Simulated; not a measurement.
## Al₄Ni under compression: one row to predict

The cell was found from a structure generator's guess, not taken from experiment.

Theory: DFT PBE, scalar-relativistic, plane waves, PAW. Settings of the last relaxation (10-atom cell): 420 eV, 8×8×4 k points, Gaussian smearing of 0.10 eV, no spin polarisation.

```yaml
crystal:
  lattice:
    - [4.07101, 0.00000, 0.00000]
    - [0.00000, 4.07101, 0.00000]
    - [0.00000, 0.00000, 9.51189]
  atoms:
    - { symbol: Al, position: [0.00000, 0.00000, 0.00000] }
    - { symbol: Al, position: [0.50000, 0.50000, 0.00000] }
    - { symbol: Al, position: [0.00000, 0.50000, 0.50149] }
    - { symbol: Al, position: [0.50000, 0.00000, 0.49851] }
    - { symbol: Al, position: [0.00000, 0.00000, 0.29053] }
    - { symbol: Al, position: [0.50000, 0.50000, 0.29053] }
    - { symbol: Al, position: [0.50000, 0.50000, 0.70947] }
    - { symbol: Al, position: [0.00000, 0.00000, 0.70947] }
    - { symbol: Ni, position: [0.00000, 0.50000, 0.15036] }
    - { symbol: Ni, position: [0.50000, 0.00000, 0.84964] }
```

The cell was set to several volumes, with shape and atoms relaxed at each where symmetry leaves them free. Pressure is positive in compression, and energies count from the lowest row. No row has a gap on its mesh.

```tsv
row	V (Å³/atom)	P (GPa)	ΔE (meV/atom)
1	13.872	16.34	86.0
2	14.345	?	?
3	14.818	6.86	19.0
4	15.291	3.16	4.5
5	15.764	0.01	0.0
6	16.237	-2.66	4.1
7	16.710	-4.91	15.4
8	17.341	-6.06	31.4
```

**Question.** Find B = −V·ΔP/ΔV from rows 4 and 6 and from rows 1 and 3, and from the two its slope B′ and its value B0 at zero pressure.

**Answer.** Rows 4 and 6 give −(15.291 + 16.237)/2 × (-2.66 − (3.16))/(16.237 − 15.291) = 97.0 GPa at a mean pressure of 0.25 GPa. Rows 1 and 3 give −(13.872 + 14.818)/2 × (6.86 − (16.34))/(14.818 − 13.872) = 143.8 GPa at a mean pressure of 11.60 GPa. So B′ = (143.8 − 97.0)/(11.60 − (0.25)) = 4.12 and B0 = 97.0 − 4.12 × (0.25) = 96.0 GPa. A third-order Birch–Murnaghan fit to all the energies gives B0 = 83.7 GPa and B′ = 7.8, with a misfit of 0.9 meV/atom rms that points to a change of structure or state along the series.

**Question.** Estimate the pressure and energy of row 2.

**Answer.** From row 5, V0 = 15.764 × (1 + (0.01)/96.0) = 15.766 Å³/atom. Murnaghan's form P = (B0/B′)·[(V0/V)^B′ − 1] gives (96.0/4.12) × [(15.766/14.345)^4.12 − 1] = 11.08 GPa; the computed pressure is 11.21 GPa, so the estimate is off by -0.13 GPa. The work of compression from row 3, with the mean of the two pressures, gives ΔE = 19.0 + (11.08 + 6.86)/2 × (14.818 − 14.345)/160.2 × 1000 = 45.5 meV/atom (1 eV/Å³ = 160.2 GPa); the computed value is 45.5 meV/atom.

Trial moments died out on the coarse mesh, so the last step has no spin; another magnetic start might hold. All volumes keep the k mesh of the relaxed cell. A structure relaxed within its symmetry needn't be a true minimum.

The break in the series lies at its expanded end. From row 1 to row 7 the energy differences match the work given by the pressures, but from row 7 to row 8 the energy rises by clearly less than that work. Row 8 has therefore probably relaxed onto another branch, perhaps through a change in cell shape or layer spacing. This favours 96.0 GPa over 83.7 GPa as the stiffness of the equilibrium branch, and the fitted slope of 7.8 shouldn't be read as unusual anharmonicity.

The coordinates place Ni in a cube of Al, as in B2 NiAl, with half of the equivalent hollows empty and fcc-like Al between these slabs. Ni d–Al sp bonding probably stiffens the slabs, while the Al-rich regions keep the whole much softer than nickel. The stiffening under compression is the usual result of rising kinetic energy and overlap repulsion. Whether the compound would resist decomposition into Al and Al₃Ni remains open.

Wall-clock times with 10 atoms in the input, where recorded: PBE fixed-volume relaxation (7 runs), 38 s to 3.2 min each; PBE cell relaxation (2 runs), 38 s to 3 min each. They ran on one thread of Intel Xeon Platinum 8375C (Ice Lake). Launch command: `dft run input.yaml --threads 1 --pin off --max-ram 2560MiB --backend cpu --events-out ev --progress --plain --runs-dir out`. This isn't a like-for-like benchmark. The hosts were shared, and the program was a development build.
